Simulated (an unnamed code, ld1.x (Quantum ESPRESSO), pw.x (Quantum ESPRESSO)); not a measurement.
## From atom to crystal: PAW potential for hafnium (Hf)

- Element: Hf
- Generator: ld1.x (Quantum ESPRESSO) 7.5
- Type: PAW
- Functional: PBE
- Relativity: scalar-relativistic
- Frozen core: [Xe] 4f14
- Valence charge: 4
- Reference configuration: 5d2 6s2 6p0
- Partial waves: 6s (bound): rcut 2.20, rcutus 2.85 bohr; 6s channel at 4.85 Ry: rcut 2.20, rcutus 2.85 bohr; 6p (bound, empty): rcut 3.35, rcutus 4.40 bohr; 6p channel at 1.75 Ry: rcut 3.35, rcutus 4.40 bohr; 5d (bound): rcut 1.80, rcutus 1.95 bohr; 5d channel at 2.05 Ry: rcut 1.80, rcutus 1.95 bohr
- Local potential: all-electron potential smoothed inside 3.45 bohr (lloc = -1)
- Core correction: none
- Augmentation charge: PSQ, inside the norm-conserving radii

Atomic tests: cutoffs needed: 21 Ry and 30 Ry (the cutoffs (Ry, on a coarse ladder) from which the occupation-weighted sum of valence levels, in a spherical-Bessel basis at the reference potential, stays within 10 and 1 mRy of its value at 400 Ry); ghost test: no extra level below or beside the all-electron valence levels (s, p, d, f tested) (spherical-Bessel basis up to 400 Ry, 20 bohr box); configuration tests: test run stopped at test 6 of 7 (negative rho).

Crystal test: diamond Hf in pw.x 7.5, no spin, 8³ k-points, Fermi–Dirac smearing 0.01 Ry, cutoffs 40/320 Ry. The reference is all-electron LAPW (unnamed code) with the same functional, mesh and smearing; V0 and B0 come from Birch–Murnaghan fits to the pressures at five volumes. Errors are pseudo minus all-electron; Δ is the rms difference of the E(V) curves that follow from these fits, minima aligned, over ±6 % about the mean V0. Mesh and smearing are coarse, so the numbers serve the comparison and aren't converged zero-temperature values; the lattice is a test structure that the element need not adopt.

All-electron: a0 = 6.558 Å (V0 = 35.25 Å³/atom), B0 = 29.4 GPa.

Q: How far does the potential miss the all-electron equation of state?

A: mean pressure error (GPa): +1.41; a0 (Å): 6.654; a0 error (%): +1.47; B0 error (%): +6.0; Δ (meV/atom): 10.4. The largest radius (4.40 bohr) exceeds half the bond length (2.68 bohr), so the spheres overlap, which is one possible source of error among others. This is a poor potential for the solid. Atomic configuration tests: test run stopped at test 6 of 7 (negative rho).

```csv
V (Å³/atom),P all-electron (GPa),P pseudo (GPa)
33.483,1.58,3.17
34.364,0.76,2.27
35.245,0.00,1.41
36.126,-0.71,0.60
37.007,-1.37,-0.16
```

Q: At the middle volume, how do free energy and pressure move when the wave cutoff is lowered (ecutrho held at 320 Ry)?

A:

```tsv
cutoff (Ry)	shift of F (meV/atom)	shift of P (GPa)
18	+298.6	-5.51
24	+24.1	-0.81
32	+3.1	+0.07
```

The run at the middle volume (29 k-points, 10 iterations) took about 22 s on one core of a shared host (Intel(R) Xeon(R) Platinum 8488C, 96 threads, 186 GiB, load 31).
